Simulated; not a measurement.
# AlP: the cell at several levels of theory

Cell and atoms of AlP in the wurtzite structure are relaxed in turn with PBE, r2SCAN, PBEsol, LDA and HSE06. This is a trial cell built on a prototype, not taken from a measured structure, and it needn't be the compound's ground state.

Code: an electronic-structure code. PAW datasets, plane waves, zero pressure. The calculation is spin-unpolarised, and the structure need not be a phase that has been made.

### Step 1. Starting point

This is the cell as the run starts from it, not yet at rest; its lengths are not the crystal's.

Space group P6_3mc (No. 186), hexagonal; a = 3.638 Å, c = 5.941 Å in the conventional setting, 17.02 Å³ an atom. Near Al stand 4 P at 2.23 Å; near P stand 4 Al at 2.23 Å.

Structure file:

```cif
data_structure
_symmetry_space_group_name_H-M 'P 1'
_symmetry_Int_Tables_number 1
_cell_length_a 3.6380
_cell_length_b 3.6380
_cell_length_c 5.9408
_cell_angle_alpha 90.000
_cell_angle_beta 90.000
_cell_angle_gamma 120.000
_cell_volume 68.09
loop_
_atom_site_label
_atom_site_type_symbol
_atom_site_fract_x
_atom_site_fract_y
_atom_site_fract_z
_atom_site_occupancy
Al1 Al 0.33333 0.66667 0.00000 1
Al2 Al 0.66667 0.33333 0.50000 1
P1 P 0.33333 0.66667 0.37500 1
P2 P 0.66667 0.33333 0.87500 1
```

### Step 2. Relaxing with PBE

input.yaml reads:

```yaml
crystal:
  lattice:
    - [3.637982166, 0.0, 0.0]
    - [-1.818991083, 3.1505849743, 0.0]
    - [0.0, 0.0, 5.940824877]
  atoms:
    - { symbol: Al, position: [0.3333333333, 0.6666666667, 0.0] }
    - { symbol: Al, position: [0.6666666667, 0.3333333333, 0.5] }
    - { symbol: P, position: [0.3333333333, 0.6666666667, 0.375] }
    - { symbol: P, position: [0.6666666667, 0.3333333333, 0.875] }
kpoints:
  mp_grid: { grid: [12, 12, 4] }
hamiltonian:
  xc: pbe
scf:
  occupations: { method: fermi_dirac, width: 0.02 }
relax:
  f_tol: 0.005
  cell: {}
```

The run is started by

```sh
> dft run input.yaml --threads 2 --pin off --max-ram 2211MiB --backend cpu --events-out ev --progress --plain --runs-dir out
```

The runs that follow: Relaxation with r2SCAN; Relaxing with PBEsol; Relaxing with LDA; HSE06: cell and atoms.

Q: Predict the outcome of this session. Wanted: for each run, a; c; volume; space group; SCF geometries.

As calculated:

```
 level  a (Å)  c (Å)  volume (Å³/atom)  space group  SCF geometries
   PBE  3.888  6.382            20.883       P6_3mc               8
r2SCAN  3.867  6.352            20.561       P6_3mc               4
PBEsol  3.861  6.339            20.460       P6_3mc               4
   LDA  3.835  6.299            20.057       P6_3mc               5
 HSE06  3.868  6.341            20.537       P6_3mc               3
```

What this shows: From the start to the first minimum the volume moved by +22.7 %. LDA gives the smallest cell and PBE the largest; they differ by 4.1 % in volume, a mean of 1.4 % in length. The meshes differ: PBE 12×12×4, r2SCAN 12×12×4, PBEsol 12×12×4, LDA 12×12×4, HSE06 6×6×4.

Wall times with 4 atoms in the input: PBEsol relaxation, 14 s; LDA relaxation, 16 s; PBE relaxation, 21 s; r2SCAN relaxation, 26 s; HSE06 relaxation, 83 s. They ran on 2 threads of Arm Neoverse V1. Each time covers all that its run computed. The hosts were shared with other jobs. The program was a development build.
